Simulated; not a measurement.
The calculation used DFT PBE, scalar-relativistic, plane waves, PAW. Settings: cutoff 420 eV, Γ-centred meshes spaced at most about 0.3 Å⁻¹ (2π included), Gaussian smearing. No spin polarisation.

Temperature and zero-point effects are left out.

**Question.** Order these relaxed structures of SiGe3O8 by energy, lowest first, with the energy over the lowest of them.
A.

```xyz
12
Lattice="5.0725 0.0000 0.0000 0.0000 5.0725 0.0000 0.0000 0.0000 7.5875" Properties=species:S:1:pos:R:3 pbc="T T T"
Si    2.5363    2.5363    0.0000
Ge    2.5363    0.0000    5.7455
Ge    0.0000    2.5363    1.8420
Ge    0.0000    0.0000    3.7937
O     1.2628    4.3275    4.7757
O     3.7499    1.8745    0.8840
O     4.3275    3.8097    2.8118
O     1.8745    1.3226    6.7035
O     0.7450    1.2628    2.8118
O     3.1980    3.7499    6.7035
O     3.8097    0.7450    4.7757
O     1.3226    3.1980    0.8840
```

B.

```xyz
12
Lattice="5.5557 0.0000 0.0000 0.0000 5.5557 0.0000 0.0000 0.0000 7.8852" Properties=species:S:1:pos:R:3 pbc="T T T"
Si    2.7779    2.7779    3.9426
Ge    0.0000    0.0000    0.0000
Ge    2.7779    0.0000    2.0554
Ge    0.0000    2.7779    5.8298
O     2.7779    4.1178    3.0293
O     0.0000    1.3840    6.8507
O     2.7779    1.4379    3.0293
O     0.0000    4.1717    6.8507
O     4.1717    0.0000    1.0345
O     1.4379    2.7779    4.8559
O     1.3840    0.0000    1.0345
O     4.1178    2.7779    4.8559
```

C.

```xyz
12
Lattice="4.4146 -2.8529 0.0000 4.4146 2.8529 0.0000 -0.0158 0.0000 4.4296" Properties=species:S:1:pos:R:3 pbc="T T T"
Si    0.0000    0.0000    0.0000
Ge    4.4146    0.0000    0.0000
Ge    2.1994   -1.4265    2.2148
Ge    2.1994    1.4265    2.2148
O     7.4746    0.0000    3.1309
O     3.0877    0.0000    3.0353
O     5.7257    0.0000    1.3943
O     1.3387    0.0000    1.2987
O     5.2358    1.4993    3.5982
O     5.2358   -1.4993    3.5982
O     3.5776   -1.4993    0.8313
O     3.5776    1.4993    0.8313
```

**Answer.** A (0 meV/atom), C (62 meV/atom), B (102 meV/atom). Forms: A P-4; C C2/m; B P-4m2. Counting O atoms around Ge and Si (those within 1.25 times the shortest such distance or 1.15 times the sum of covalent radii, 1.27 where that leaves under three): A has Si 4, Ge 4; C has Si 6, Ge 6; B has Si 4, Ge 4. All come from invented guesses. Shaken at random and relaxed again, A came back. Shaken at random and relaxed again, C came back.

Cells without such a test can be saddle points. Some candidate types were left out of the draw beforehand, so a known form may be missing.
